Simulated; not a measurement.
## Settings compared: MnAs

The input file (plane waves):

```yaml
crystal:
  lattice:
    - [5.27086304, 2.63543152, 2.63543152]
    - [2.63543152, 5.27086304, 2.63543152]
    - [2.63543152, 2.63543152, 5.27086304]
  atoms:
    - { symbol: Mn, position: [0.0, 0.0, 0.0], spin: 4.1 }
    - { symbol: Mn, position: [0.5, 0.5, 0.5], spin: 4.1 }
    - { symbol: As, position: [0.25, 0.25, 0.25] }
    - { symbol: As, position: [0.75, 0.75, 0.75] }
kpoints:
  mp_grid: { grid: [6, 6, 6], shift: [0, 0, 0] }
magnetization:
  spin_polarized: true
scf:
  occupations: { method: gaussian, width: 0.0544 }
hamiltonian:
  pseudopotentials: { kind: paw }
  xc: pbesol
  hubbard:
    projectors: all-electron-ortho-atomic
    sites: [{ species: Mn, l: d, u_eff: 2.54 }]
basis:
  ecutwfc: 420
output:
  forces: true
  stress: true
  eigenvalues: true
  write_density: true
  write_potential: true
  elf: true
  volumetric_format: npy
```

Run with:

```bash
dft run input.yaml --threads 1 --pin off --max-ram 2560MiB --backend cpu --events-out ev --progress --plain --runs-dir out
```

Origin of the cell: a known structure type with other elements, at an estimated volume, so it need not be a known compound.

Output of this run (shortened):

```
SCF iter   1: F=—  HF=-17360.458842 eV  Δρ=2.39e-2  dr2=1.87e-1  dr2_m=2.95e-1  M=8.064 μB ∫|m|=8.872 μB
SCF iter   2: F=—  HF=-17360.985973 eV  Δρ=9.08e-3  dr2=1.23e-1  dr2_m=8.55e-3  M=8.054 μB ∫|m|=9.156 μB
SCF iter   3: F=—  HF=-17361.183798 eV  Δρ=5.35e-3  dr2=5.94e-2  dr2_m=3.55e-4  M=8.059 μB ∫|m|=9.209 μB  defer=76
SCF iter   4: F=—  HF=-17361.292904 eV  Δρ=1.13e-3  dr2=2.45e-3  dr2_m=2.47e-4  M=8.059 μB ∫|m|=9.208 μB  defer=89
SCF iter   5: F=—  HF=-17361.351320 eV  Δρ=1.01e-3  dr2=2.02e-3  dr2_m=1.62e-4  M=8.063 μB ∫|m|=9.205 μB  defer=90
[… 9 lines left out …]
SCF iter  15: F=—  HF=-17361.408744 eV  Δρ=8.56e-5  dr2=8.08e-7  dr2_m=3.51e-6  M=8.065 μB ∫|m|=9.193 μB  defer=90
SCF iter  16: F=—  HF=-17361.408772 eV  Δρ=7.41e-5  dr2=6.20e-7  dr2_m=2.70e-6  M=8.065 μB ∫|m|=9.192 μB  defer=90
SCF iter  17: F=—  HF=-17361.408804 eV  Δρ=2.78e-5  dr2=2.80e-7  dr2_m=3.13e-7  M=8.065 μB ∫|m|=9.191 μB  defer=90
SCF iter  18: F=—  HF=-17361.408804 eV  Δρ=1.63e-5  dr2=2.25e-7  dr2_m=2.02e-8  M=8.065 μB ∫|m|=9.191 μB  defer=90
SCF iter  19: F=-17361.408804 eV  HF=-17361.408804 eV  Δρ=2.07e-6  dr2=1.00e-8  dr2_m=4.14e-10  M=8.065 μB ∫|m|=9.191 μB
SCF 1 converged in 19 iterations: F = -17361.408804 eV  dr2 = 1.00e-8
the search or the solves at the SCF's close seem to have found levels that the self-consistency loop had missed (the run counts 1). By its estimate they hold under 1e-12 electrons; where the […]
SCF converged after 19 iterations
Magnetization: 8.0648 μB (34.0324 up, 25.9676 down)
Absolute magnetization: 9.1853 μB (∫|ρ↑−ρ↓|, with the PAW one-centre terms)
Spin contamination: 0.5748 ħ² per cell (⟨S²⟩ above its minimum at these occupations)
Per-site moments (μB) at R_I (Å): [(4.075747, 1.087116), (4.075747, 1.087116), (-0.212581, 1.087116), (-0.212581, 1.087116)]
Free energy (F): -17361.408804 eV
Harris-Foulkes:  -17361.408804 eV  (|F-HF|=7.33e-9)
Internal energy: -17361.407027 eV  (E = F + TS)
E sigma→0 (E₀):  -17361.407915 eV
Entropy (-TS):   -0.001777 eV (-0.444 meV/atom)
Fermi energy:    11.979530 eV
--- Per-component energies (eV) ---
  E_band       = -997.634429
  E_kinetic    = 805.479066
  E_local      = -7321.972969  (includes V_loc(G=0)·N_el)
  E_nonlocal   = -834.259718
  E_hartree    = 3476.766402
  E_xc         = -378.867331
  E_vxc        = -442.993544  (∫ρ·V_xc dr)
  E_hubbard    = 1.626121  (on-site DFT+U / exact-exchange correction)
  E_vhub       = -10.513940  (the Hubbard potential's part of the band-sum identity)
  E_paw        = -6136.274408  (= ΣΔE_a)
  E_vpaw       = -146.900929  (= ΣTr[D̂ρ^β])
  E_aug_tail   = -0.000006  (compensation charges beyond the density's cutoff)
  E_ewald      = -6976.176342
[… 5 lines left out …]
  atom   1  Mn    -0.000000     0.000000    -0.000000
  atom   2  Mn     0.000000     0.000000     0.000000
  atom   3  As     0.000000    -0.000000    -0.000000
  atom   4  As     0.000000    -0.000000     0.000000
  max |Σ_I F_I| component: 0.0 eV/Å
--- Stress (GPa, compression-positive) ---
       -1.613039      -0.094244      -0.094244
       -0.094244      -1.613039      -0.094244
       -0.094244      -0.094244      -1.613039
  P = ⅓ Tr σ = -1.6130 GPa (-16.130 kbar)
Occupation matrices written to <dir>
```

The same input was run again with these changes:

1. `scf.eigensolver.kind` default → davidson; `crystal.symmetry` default → { detect: false }; `hamiltonian.xc` pbesol → revpbe
2. `basis.xc_grid` default → 4; `kpoints.mp_grid.shift` [0, 0, 0] → [0.5, 0.5, 0.5]
3. `scf.lower_state_search` default → "off"

| run | end | SCF iterations | P (GPa) | max force component (eV/Å) | moment (μB) | ΔE(σ→0) (meV/atom) |
| --- | --- | --- | --- | --- | --- | --- |
| base | converged | 19 | -1.61 | 0.000 | 8.06 | 0 |
| 1 | converged | 13 | 4.68 | 0.000 | 8.06 | – |
| 2 | converged | 19 | -1.66 | 0.000 | 8.06 | 3.26 |
| 3 | converged | 10 | -1.61 | 0.000 | 8.06 | 0.00 |

Energies are compared only where functional, datasets, charge and starting cell are the same.

Caveats of the base run: one start, so the magnetic state may not be the lowest; the k mesh is coarse if the cell is a metal.

Run 1: forces of this functional can be a tenth off on datasets made under PBE.

The base run ran for 12 s on 1 thread of Intel(R) Xeon(R) 6975P-C (Granite Rapids), with other jobs on the host, peak memory 0.53 GiB, from the program's own first density.
